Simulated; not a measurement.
# AlAsH₂: a layer's gap in an electric field

A free-standing slab of AlAsH₂, 4 atoms in a cell of 4.068 × 4.068 Å, 3.90 Å thick (chair type), built from a prototype, its stability not tested in these runs. The program: PBE+D3(BJ), PAW, 420 eV, 6×6×1 mesh. A field x is applied in the vacuum along the normal, atoms held; the gap is the least over mesh and band path.

```
x (V/Å) gap y (eV)
  -0.20       2.639
   0.10       2.623
   0.20       2.617
   0.35           ?
```

**Question.** Fit y = E0 + c1 x + c2 x² to the other rows, say what c1 and c2 tell, and predict the missing gap.

**Answer.** As many rows as coefficients, so the curve passes through them. y = 2.6287 − 0.055000 x − 0.016667 x². The linear term, -0.055 eV per V/Å, needs a layer whose two sides differ, so that the two edge states have their centres apart along the normal; the quadratic term, 2 meV at the largest field, is too small for rows at 1 meV to fix. At x = 0.35 the fit asked for gives 2.607 eV. The run gave 2.602 eV, so the fit is 0.005 eV too high, small in itself but 14 % of the span of the series.

Spin-orbit coupling is left out; it would lift a valence top of As p states by 0.1 to 0.15 eV. Semilocal functionals give gaps under the measured ones; changes of the gap mostly carry over better.

Cost: 4 timed runs behind this (PBE+D3(BJ) single point; inputs of 4 atoms) took 6.4 to 6.6 s of wall time each, on one thread (processor not recorded). The program was a development build.
